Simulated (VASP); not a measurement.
## SnS in VASP 6.6.1, single-point calculation

INCAR

```
PREC = Low
GGA = PE
LASPH = .TRUE.
NBANDS = 17
NELM = 51
NSW = 0
ISMEAR = -1
IBRION = -1
SIGMA = 0.02
ISIF = 2
LREAL = .FALSE.
ENCUT = 520
LWAVE = .FALSE.
EDIFF = 1E-7
LCHARG = .FALSE.
```

KPOINTS

```
KPOINTS created by Atomic Simulation Environment
0
Gamma
8 8 8
0 0 0
```

POSCAR

```
Sn S
 1.0000000000000000
    -0.0399207446000000    2.8926801278999998    2.8926801278999998
     2.8926801278999998   -0.0399207446000000    2.8926801278999998
     2.8926801278999998    2.8926801278999998   -0.0399207446000000
 Sn  S
   1   1
Cartesian
  0.0000000000000000  0.0000000000000000  0.0000000000000000
  2.8727197555999999  2.8727197555999999  2.8727197555999999
```

The recommended PBE PAW datasets give the neutral cell 20 valence electrons.

Command

```
mpirun -np 1 vasp_std
```

OSZICAR

```
N       E                     dE             d eps       ncg     rms          rms(c)
DAV:   1     0.133313996614E+03    0.13331E+03   -0.99375E+03  2257   0.148E+03
DAV:   2     0.401013904290E+01   -0.12930E+03   -0.12499E+03  2380   0.356E+02
DAV:   3    -0.876553179816E+01   -0.12776E+02   -0.12673E+02  2697   0.961E+01
DAV:   4    -0.911074882529E+01   -0.34522E+00   -0.34483E+00  2789   0.165E+01
DAV:   5    -0.912124302329E+01   -0.10494E-01   -0.10493E-01  3161   0.278E+00    0.571E+00
DAV:   6    -0.877613139716E+01    0.34511E+00   -0.96876E-01  3208   0.548E+00    0.376E+00
DAV:   7    -0.877837515956E+01   -0.22438E-02   -0.10663E-01  2621   0.153E+00    0.197E+00
DAV:   8    -0.878051846953E+01   -0.21433E-02   -0.12551E-02  2657   0.961E-01    0.202E-01
DAV:   9    -0.878020928725E+01    0.30918E-03   -0.21896E-03  3216   0.334E-01    0.683E-02
DAV:  10    -0.878036476290E+01   -0.15548E-03   -0.30654E-04  2535   0.981E-02    0.211E-02
DAV:  11    -0.878037197776E+01   -0.72149E-05   -0.14703E-05  3087   0.321E-02    0.648E-03
DAV:  12    -0.878037231232E+01   -0.33456E-06   -0.15948E-06  2844   0.166E-02    0.307E-03
DAV:  13    -0.878037221396E+01    0.98362E-07   -0.89884E-08  2187   0.305E-03
   1 F= -.87803722E+01 E0= -.87803722E+01  d E =-.636943E-07
```

From OUTCAR

```
k-points           NKPTS =     65   k-points in BZ     NKDIM =     65   number of bands    NBANDS=     17

   NELECT =      20.0000    total number of electrons

   dimension x,y,z NGX =    24 NGY =   24 NGZ =   24
   dimension x,y,z NGXF=    24 NGYF=   24 NGZF=   24

  energy-cutoff  :      520.00
  volume of cell :       49.41
      direct lattice vectors                 reciprocal lattice vectors
    -0.039920745  2.892680128  2.892680128    -0.169312463  0.171681775  0.171681775
     2.892680128 -0.039920745  2.892680128     0.171681775 -0.169312463  0.171681775
     2.892680128  2.892680128 -0.039920745     0.171681775  0.171681775 -0.169312463

 k-points in reciprocal lattice and weights: KPOINTS created by Atomic Simulation Env
   0.00000000  0.00000000  0.00000000       0.002
   0.12500000  0.00000000  0.00000000       0.012
   0.25000000  0.00000000  0.00000000       0.012
   0.37500000  0.00000000  0.00000000       0.012
   0.50000000  0.00000000  0.00000000       0.006
   0.12500000  0.12500000  0.00000000       0.012
   0.25000000  0.12500000  0.00000000       0.023
   0.37500000  0.12500000  0.00000000       0.023
   ...

 E-fermi :   6.7387

 k-point     1 :       0.0000    0.0000    0.0000
  band No.  band energies     occupation
      1     -15.1929      2.00000
      2     -15.1926      2.00000
      3     -15.1926      2.00000
      4     -15.1823      2.00000
      5     -15.1823      2.00000
      6      -7.4631      2.00000
      7       1.5881      2.00000
      8       3.8495      2.00000
      9       3.8495      2.00000
     10       4.0056      2.00000
     11      11.2076      0.00000
     12      11.2310      0.00000
     13      11.2310      0.00000
     14      12.3489      0.00000
     15      12.3489      0.00000
     16      12.6364      0.00000
     17      14.6512      0.00000

 k-point     2 :       0.1250    0.0000    0.0000
  band No.  band energies     occupation
      1     -15.1924      2.00000
      2     -15.1922      2.00000
      3     -15.1906      2.00000
      4     -15.1829      2.00000
      5     -15.1817      2.00000
      6      -7.3412      2.00000
      7       0.8866      2.00000
      8       3.8731      2.00000
      9       4.0011      2.00000
     10       4.4585      2.00000
     11      10.1593      0.00000
     12      10.3785      0.00000
     13      10.3986      0.00000
     14      12.5861      0.00000
     15      12.7420      0.00000
     16      13.0040      0.00000
     17      15.7611      0.00000

 k-point     3 :       0.2500    0.0000    0.0000
  band No.  band energies     occupation
      1     -15.1938      2.00000
      2     -15.1925      2.00000
      3     -15.1882      2.00000
      4     -15.1805      2.00000
      5     -15.1778      2.00000
      6      -7.0094      2.00000
      7      -0.3152      2.00000
      8       3.9461      2.00000
      9       4.0512      2.00000
     10       5.3534      2.00000
     11       8.7481      0.00000
     12       9.1429      0.00000
     13       9.1997      0.00000
     14      12.9060      0.00000
     15      13.6802      0.00000
     16      13.9668      0.00000
     17      17.9433      0.00000

 ...

  Total        0.1556562      0.1556562      0.1556562      0.0783325      0.0783325      0.0783325
  in kB        5.0471701      5.0471701      5.0471701      2.5399385      2.5399385      2.5399385
  external PRESSURE =       5.0471701 kB  Pullay stress =       0.0000000 kB

 POSITION                                       TOTAL-FORCE (eV/Angst)
 -----------------------------------------------------------------------------------
      0.00000      0.00000      0.00000        -0.000000      0.000000     -0.000000
      2.87272      2.87272      2.87272         0.000000     -0.000000      0.000000
 -----------------------------------------------------------------------------------
    total drift:                               -0.000000     -0.000000      0.000000

  FREE ENERGIE OF THE ION-ELECTRON SYSTEM (eV)
  ---------------------------------------------------
  free  energy   TOTEN  =        -8.7803722140 eV

  energy  without entropy=       -8.7803721503  energy(sigma->0) =       -8.78037218
```

It converged. Results: gap between bands v and c on the k mesh 0.44 eV; least direct gap on the k mesh 0.57 eV; pressure 0.5 GPa. Band v is the last that the valence electrons fill when counted band by band, and c is the next.

On sound settings PBE gives a gap of 0.44 eV on its mesh and a pressure of 0.5 GPa for the intended cell.

The run took about 16 s on one core of a shared host (Intel Xeon Platinum 8488C) and held 0.15 GiB at most.
